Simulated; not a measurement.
The elements of this relaxed trial crystal are hidden behind letters.

```
lattice vectors (Å)
   4.4656    0.0000    0.0000
  -2.2328    3.8673    0.0000
   0.0000    0.0000    4.2386
fractional positions
X 0.0000 0.0000 0.0000
Z 0.3333 0.6667 0.5000
Z 0.6667 0.3333 0.5000
```

All numbers below come from DFT PBE, scalar-relativistic, plane waves, PAW. The final run on the 3-atom cell used 420 eV, a Γ-centred 12×12×12 mesh, 0.10 eV smearing and no spin polarisation.

* Space group: P6/mmm (No. 191)
* Conventional cell: a = 4.466 Å, c = 4.239 Å
* Volume per atom: 24.40 Å³
* Density: 6.45 g/cm³
* Formation energy: −0.66 eV/atom
* Gap on the 12×12×12 mesh of the 3-atom cell: 0 eV (a metal)

Energies are uncorrected and count from the elements' standard states at the same level.

**Question.** X is a lanthanide and Z is a p-block element of period 4. Which elements are they?

**Answer.** X = La, Z = Ge, so the formula is LaGe2, here in the AlB2 type. Density times volume gives a mean mass of 6.45 × 24.40/1.6605 = 94.8 u per atom, and this set has 94.7 u. Around La lie 12 Ge at 3.34 Å; Ge has 3 Ge at 2.58 Å and 6 La at 3.34 Å. Other sets within the hints have nearly the same mass, so mass alone doesn't settle it; this one was computed.

A structure relaxed within its symmetry needn't be a true minimum.

Wall times with 3 atoms in the input, where recorded: PBE single point, 5.2 s; PBE cell relaxation, 2.5 min. They ran on one thread of Arm Neoverse N1. Launch command: `dft run input.yaml --threads 1 --pin off --max-ram 2048MiB --backend cpu --events-out ev --progress --plain --runs-dir out`. The times give a sense of scale, and aren't a controlled comparison. The hosts were shared with other jobs. The program was a development build.
